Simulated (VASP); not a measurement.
## CdO: relaxation of cell and atoms with PBE

CdO:

```
Cd O
1.0
     2.67381    0.00000    0.00000
     0.00000    2.67381    0.00000
     0.00000    0.00000    2.67381
Cd O
1 1
Direct
  0.00000 0.00000 0.00000
  0.50000 0.50000 0.50000
```

The cell was built by a generator and needn't be a form met in nature.

| Quantity | Value |
| --- | --- |
| Program | VASP 6.6.1 |
| Task | relaxation of cell and atoms |
| Functional | PBE |
| Potentials or basis | VASP PAW PBE potentials, release 64 (Cd, O) |
| Cutoff | 520 eV |
| k mesh | 14 × 14 × 14 |
| Occupations | gaussian, width 1 eV |
| Spin | no spin polarisation |
| Target pressure | 75 GPa |
| Further INCAR settings | ALGO = Fast; EDIFF = 1e-07; IBRION = 2; EDIFFG = -0.002; NSW = 80; ISIF = 3 |
| Target pressure | 75 GPa |

```yaml
Pressure_after_relaxing: 75.0 GPa
Band_gap_on_the_k_mesh: none (metal or under the smearing width)
```

Final structure:
```
CELL_PARAMETERS angstrom
2.67381 0.00000 0.00000
0.00000 2.67381 0.00000
0.00000 0.00000 2.67381
ATOMIC_POSITIONS crystal
Cd 0.00000 0.00000 0.00000
O 0.50000 0.50000 0.50000
```

Levels at points of the mesh, in eV from the Fermi level:
```tsv
k point	band 6	band 7	band 8	band 9	band 10	band 11	band 12	band 13
(0.00, 0.00, 0.00)	-7.77	-2.92	-2.92	-2.92	-1.50	14.79	14.79	18.51
(0.50, 0.00, 0.00)	-7.67	-5.71	-1.08	-1.08	4.47	6.60	13.94	15.91
(0.50, 0.50, 0.00)	-7.07	-6.62	-6.62	-1.94	3.59	9.78	9.78	15.86
(0.50, 0.50, 0.50)	-7.02	-1.81	-1.81	-1.81	5.06	5.06	5.06	12.23
```

Run time: 9.6 s on 1 thread of Intel(R) Xeon(R) 6975P-C (Granite Rapids), with other jobs on the host, peak memory 0.15 GiB.

Caveat: the relaxation stopped at its first step, so nothing moved; the cell is relaxed towards a set pressure, so the enthalpy falls and the energy may rise.
